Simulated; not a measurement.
All numbers below come from DFT PBE, scalar-relativistic, plane waves, PAW. All cells share a 420 eV cutoff and Γ-centred k meshes spaced at most about 0.3 Å⁻¹ (about 0.25 or finer for metals, 2π included). No spin polarisation.

These are static total energies at zero pressure.

Compare these two cells of TaTiSi4, each relaxed at this level.

A.

```
Ti Ta Si
1.0
     0.00000    4.16389    4.31771
     2.40649    0.00000    4.31771
     2.40649    4.16389    0.00000
Ti Ta Si
1 1 4
Cartesian
  3.6097 6.2458 6.4766
  2.4065 4.1639 4.3177
  1.2032 0.7982 2.1589
  1.2032 3.3657 2.1589
  2.4065 1.3384 4.3177
  2.4065 6.9893 4.3177
```

B.

```
Ti Ta Si
1.0
     3.59179    0.00000    0.00000
     0.00000    1.77906    6.89211
     0.00000   -1.77906    6.89211
Ti Ta Si
1 1 4
Direct
  0.50000 0.10442 0.10442
  0.00000 0.89265 0.89265
  0.50000 0.44614 0.44614
  0.00000 0.56390 0.56390
  0.50000 0.74676 0.74676
  0.00000 0.24612 0.24612
```

Question: Which would you expect to be lower, and how large is the difference?

Answer: A is lower, by 99 meV/atom. A has space group F222 (No. 22), 14.4 Å³/atom and no gap on its mesh; B has space group Amm2 (No. 38), 14.7 Å³/atom and no gap. Counting Si atoms around Ta and Ti (those within 1.25 times the shortest such distance or 1.15 times the sum of covalent radii; a plus sign parts nearer from farther groups), A has Ta 10, Ti 10 and B has Ta 8+2, Ti 10. A holds Si–Si bonds in all directions (shortest 2.53 Å); B holds Si–Si nets (shortest 2.42 Å). In A, Ti has 10 Si at 2.58–2.88 Å and 4 Ta at 3.23 Å; Ta has 4 Si at 2.60 Å, 6 Si at 2.75–2.83 Å and 4 Ti at 3.23 Å; Si on its first site has 3 Si at 2.53–2.57 Å, 2 Ta at 2.60 Å, 3 Ti at 2.73–2.88 Å, 2 Si at 2.89 Å and 4 Si at 3.20–3.27 Å; 1 more site not described. In B, Ti is surrounded by 8 Si at 2.59–2.65 Å, 2 Si at 2.82 Å and 2 Ta at 3.43 Å; Ta is surrounded by 8 Si at 2.63–2.70 Å, 2 Si at 2.96 Å and 2 Ti at 3.43 Å; around Si on its first site lie 2 Si at 2.42 Å, 4 Ta at 2.63 Å and 2 Ti at 2.82 Å; 3 more sites not described. Both come from invented guesses.

These runs have no spin–orbit coupling, which can matter for Ta. Cells relaxed within their symmetry can be saddle points.
